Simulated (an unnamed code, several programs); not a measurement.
Energy against volume for an ordered 8-atom cell of LaYN2 on the wurtzite lattice (Pmc2_1), at fixed shape and fractional coordinates, computed by several methods (PBE and r2SCAN, where shown, with plane waves in the unnamed code); the cell shown is that of r2SCAN. With free coordinates or axes held, a curve is too stiff, and on another method's shape its minimum isn't the method's own volume. The symmetry is Pmc2_1 (No. 26, orthorhombic); conventional cell a = 4.057 Å, b = 7.187 Å, c = 5.347 Å, 19.49 Å³ an atom. Y is surrounded by 4 N at 2.27–2.34 Å; La is surrounded by 5 N at 2.41–2.84 Å; N is surrounded by 2 Y at 2.27–2.32 Å and 2 La at 2.41 Å; N is surrounded by 2 Y at 2.34 Å and 3 La at 2.51–2.84 Å. (Calculated; spin-unpolarised; the phase may be known or hypothetical.) Energies count from each curve's lowest point; fits are third-order Birch-Murnaghan.

```cif
data_structure
_symmetry_space_group_name_H-M 'Pmc2_1'
_symmetry_Int_Tables_number 26
_cell_length_a 4.0566
_cell_length_b 7.1870
_cell_length_c 5.3471
_cell_angle_alpha 90.000
_cell_angle_beta 90.000
_cell_angle_gamma 90.000
_cell_volume 155.89
loop_
_atom_site_label
_atom_site_type_symbol
_atom_site_symmetry_multiplicity
_atom_site_Wyckoff_symbol
_atom_site_fract_x
_atom_site_fract_y
_atom_site_fract_z
_atom_site_occupancy
Y1 Y 2 a 0.00000 0.34180 0.03445 1
La1 La 2 b 0.50000 0.82972 0.04195 1
N1 N 2 a 0.00000 0.34564 0.60002 1
N2 N 2 b 0.50000 0.81711 0.57358 1
```

light PBE (260 eV, its own mesh), on the shape of the cell shown:
```tsv
V (Å³/atom)	E (meV/atom)
17.928	81.13
18.707	18.89
19.487	0.00
20.266	11.56
21.046	22.18
21.825	49.20
```
The points scatter about a smooth fit, as a low cutoff and a light mesh can make them, so no fit is quoted.

Question: PBE, on the shape of its own relaxed cell, gives
```tsv
V (Å³/atom)	E (meV/atom)
18.575	26.79
19.168	6.41
19.761	0.00
20.354	5.60
20.946	21.54
```
What equilibrium volume and bulk modulus follow?

Answer: V₀ = 19.77 Å³ an atom and B₀ = 108 GPa.

r2SCAN, on the shape of its own relaxed cell:
```tsv
V (Å³/atom)	E (meV/atom)
18.318	28.14
18.902	6.66
19.487	0.00
20.071	6.08
20.656	23.15
```
V₀ = 19.49 Å³ an atom and B₀ = 116 GPa.

Wall-clock times with 8 atoms in the input, where recorded: PBE single point (11 runs), 0.93 to 12 s each; r2SCAN single point (5 runs), 21 to 23 s each. They ran on 2 threads of Arm Neoverse V2. Launch command: `dft run input.yaml --threads 2 --pin off --max-ram 3686MiB --backend cpu --events-out ev --progress --plain --runs-dir out`. Each time covers all that its run computed. The hosts were shared with other jobs. The unnamed code was a development build.
